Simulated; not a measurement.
**Formation energy of HgSb in the zincblende structure**

Level of theory: DFT, PBEsol, scalar-relativistic, no spin polarisation; plane waves to 420 eV with PAW datasets, 10×10×10 k-mesh, Gaussian smearing of 0.05 eV; PAW files: the program's generated set soft_2.

This is a trial structure made by placing the elements on a prototype's sites, so it needn't be the stable form.

It takes space group F-43m (No. 216, cubic). Conventional cell: a = 6.403 Å, b = 6.403 Å, c = 6.403 Å, α = 90.00°, β = 90.00°, γ = 90.00°. Hg (site symmetry -43m) has 4 Sb at 2.77 Å as nearest neighbours. Sb (site symmetry -43m) has 4 Hg at 2.77 Å as nearest neighbours. (Shells end 15 % past the nearest neighbour.)

The elements were computed in their standard states with the same datasets, cutoff and functional. Total energies depend on the potentials used, so only differences within one code and one set of settings carry meaning.

Energy of the relaxed cell (2 atoms, smearing extrapolated to zero): -20075.622 eV. Elements, in eV/atom: Hg -13668.015, Sb -6408.086.

**Question.** What is the formation energy?

**Answer.** [-20075.622 − (1 × -13668.015 + 1 × -6408.086)] / 2 = 0.24 eV/atom, or 23 kJ per mole of atoms.

The value is for 0 K, without zero-point energy. A positive value means that this structure is unstable even against the elements at this level.

The calculation's cell holds 35 valence electrons, an odd number. Without magnetic order each band takes two, so one stays part-filled and the crystal must be a metal.

For elements this heavy, spin–orbit coupling would shift levels and gaps; it isn't included here. Spin polarisation wasn't tried.

Time and hardware: the PBEsol single point behind this (2 atoms in its input) took 15 s of wall time on 4 threads (processor not recorded). The program was a development build.
